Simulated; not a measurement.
Method: DFT PBE, scalar-relativistic, plane waves, PAW. Settings: cutoff 420 eV, Γ-centred meshes spaced at most about 0.3 Å⁻¹, and about 0.25 Å⁻¹ or finer for metals (2π included), Gaussian smearing. No spin polarisation.

All energies are static (0 K, no zero-point motion).

Two forms of Zn₅S₃O₂ were relaxed alike.

A.

```yaml
crystal:
  lattice:
    - [-1.73228, 1.73228, 12.63215]
    - [1.73228, -1.73228, 12.63215]
    - [1.73228, 1.73228, -12.63215]
  atoms:
    - { symbol: Zn, position: [0.66663, 0.66663, 0.00000] }
    - { symbol: Zn, position: [0.33337, 0.33337, 0.00000] }
    - { symbol: Zn, position: [0.90774, 0.90774, 0.00000] }
    - { symbol: Zn, position: [0.50000, 0.50000, 0.00000] }
    - { symbol: Zn, position: [0.09226, 0.09226, 0.00000] }
    - { symbol: S, position: [0.81508, 0.81508, 0.00000] }
    - { symbol: S, position: [0.00000, 0.00000, 0.00000] }
    - { symbol: S, position: [0.18492, 0.18492, 0.00000] }
    - { symbol: O, position: [0.41286, 0.41286, 0.00000] }
    - { symbol: O, position: [0.58715, 0.58715, 0.00000] }
```

B.

```yaml
crystal:
  lattice:
    - [-1.81468, 9.08891, 2.52083]
    - [1.81468, -9.08891, 2.52083]
    - [1.81468, 9.08891, -2.52083]
  atoms:
    - { symbol: Zn, position: [0.78204, 0.09636, 0.68568] }
    - { symbol: Zn, position: [0.41068, 0.09636, 0.31432] }
    - { symbol: Zn, position: [0.06913, 0.16890, 0.90022] }
    - { symbol: Zn, position: [0.58871, 0.08871, 0.50000] }
    - { symbol: Zn, position: [0.26869, 0.16890, 0.09978] }
    - { symbol: S, position: [0.67932, 0.87824, 0.80108] }
    - { symbol: S, position: [0.87744, 0.87744, 0.00000] }
    - { symbol: S, position: [0.07716, 0.87824, 0.19892] }
    - { symbol: O, position: [0.27880, 0.87342, 0.40538] }
    - { symbol: O, position: [0.46804, 0.87342, 0.59462] }
```

Question: Which is lower in energy, and by how much?

Answer: B is lower, by 295 meV/atom. A has S and O ordered on rock salt sites, space group I4/mmm (No. 139), 15.2 Å³/atom and no gap on its mesh; B has S and O ordered on zinc blende sites, space group Imm2 (No. 44), 16.6 Å³/atom and a gap of 0.70 eV. Counting O or S atoms around Zn (for each partner element, those within 1.25 times its shortest distance or 1.15 times the sum of covalent radii, where it is the nearest in units of that sum or under 1.3; a slash parts the counts of unlike sites), A has Zn 2/5/6 and B has Zn 4. Origin: A, invented; B, invented, then shaken at random and relaxed again. Shaken at random and relaxed again, A falls into B, 295 meV/atom lower, so it is a saddle point or a shallow minimum.

No dispersion correction is applied, so the spacing and binding between layers, chains or molecules are poorly described (I4/mmm), and this can change margins and order among such cells. Kohn–Sham gaps at this level usually fall short of measured ones. The zero gap of I4/mmm may come from the functional, which often closes small gaps. Cells without such a test can be saddle points.
